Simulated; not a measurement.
**Trial structures of Si3Ge2: starts and ends**

Theory: DFT PBE, scalar-relativistic, plane waves, PAW. All cells share a 420 eV cutoff and Γ-centred k meshes spaced about 0.3 Å⁻¹ or finer (0.25 for metals, 2π included). No spin polarisation in the final relaxations.

Each guess was relaxed in cell and atoms at zero pressure, within the symmetry of its start. All energies are static (0 K, no zero-point motion). Coordination counts Ge atoms around Si (those within 1.25 times the shortest such distance or 1.15 times the sum of covalent radii; a plus sign parts nearer from farther groups; the shortest distance is added where it is long for a bond; a slash parts the counts of unlike sites).

| guess | made from | start group | V start (Å³/atom) | end group | V end (Å³/atom) | coordination at the end | gap on mesh (eV) | E over the lowest end (meV/atom) |
| --- | --- | --- | --- | --- | --- | --- | --- | --- |
| 1 | a cell proposed by chemical analogy | R-3m | 21.0 | R-3m | 21.7 | Si 1/3+3 from 3.9 Å/3+10 from 6.0 Å | 0.29 | 5 |
| 2 | a cell proposed by chemical analogy | Imma | 21.0 | Imma | 21.7 | Si 1/2+4 from 3.9 Å | 0.41 | 0 |
| 3 | a cell proposed by chemical analogy | Imma | 21.0 | Imma | 21.7 | Si 1/2 | 0.38 | 2 |
| 4 | a cell proposed by chemical analogy | I4_1/amd | 21.0 | ? | ? | ? | ? | ? |

Guess 4 as it starts:

```cif
data_structure
_symmetry_space_group_name_H-M 'I4_1/amd:1'
_symmetry_Int_Tables_number 141
_cell_length_a 3.9000
_cell_length_b 3.9000
_cell_length_c 27.5500
_cell_angle_alpha 90.000
_cell_angle_beta 90.000
_cell_angle_gamma 90.000
_cell_volume 419.04
loop_
_atom_site_label
_atom_site_type_symbol
_atom_site_symmetry_multiplicity
_atom_site_Wyckoff_symbol
_atom_site_fract_x
_atom_site_fract_y
_atom_site_fract_z
_atom_site_occupancy
Si1 Si 8 e 0.50000 0.50000 0.30000 1
Si2 Si 4 a 0.00000 0.50000 0.25000 1
Ge1 Ge 8 e 0.50000 0.00000 0.35000 1
```

Task: Predict the end of this guess and its energy over the lowest end.

Result: It ends in Si and Ge ordered on diamond sites, space group I4_1/amd (No. 141), with a = 3.941 Å, c = 27.882 Å, 21.7 Å³/atom and a gap of 0.51 eV. It lies 3 meV/atom over the lowest end, within the noise of guess 3 and within the noise of guess 1. Counting Ge atoms around Si, this end has Si 2/8+4 from 3.9 Å and the lowest (guess 2) has Si 1/2+4 from 3.9 Å.

Space group I4_1/amd:1 (No. 141). a = 3.941 Å, b = 3.941 Å, c = 27.882 Å, α = 90.00°, β = 90.00°, γ = 90.00°
| atom | site | symmetry | x | y | z |
| --- | --- | --- | --- | --- | --- |
| Si | 8e | 2mm. | 0.5000 | 0.5000 | 0.2982 |
| Si | 4a | -4m2 | 0.0000 | 0.5000 | 0.2500 |
| Ge | 8e | 2mm. | 0.5000 | 0.0000 | 0.3485 |

Formation energies are uncorrected and refer to the elements' standard structures at the same level.

Task: Is the lowest end bound against the elements?

Result: Too close to call: its formation energy is +0.012 eV/atom. The formation energy is too near zero to say whether this cell lies below the elements.

Kohn–Sham gaps at this level usually fall short of measured ones. Cells relaxed within their symmetry can be saddle points. A lower structure may well exist outside this small set. Some types were kept out of the candidates beforehand, so the set may lack a known form.

Cost: 8 of the runs behind this (PBE cell relaxation; inputs of 10 atoms) took 59 s to 14 min of wall time each (median 4.7 min), on one thread of Arm Neoverse V2. Launch command: `dft run input.yaml --threads 1 --pin off --max-ram 2560MiB --backend cpu --events-out ev --progress --plain --runs-dir out`. The hosts were shared, and the program was a development build.
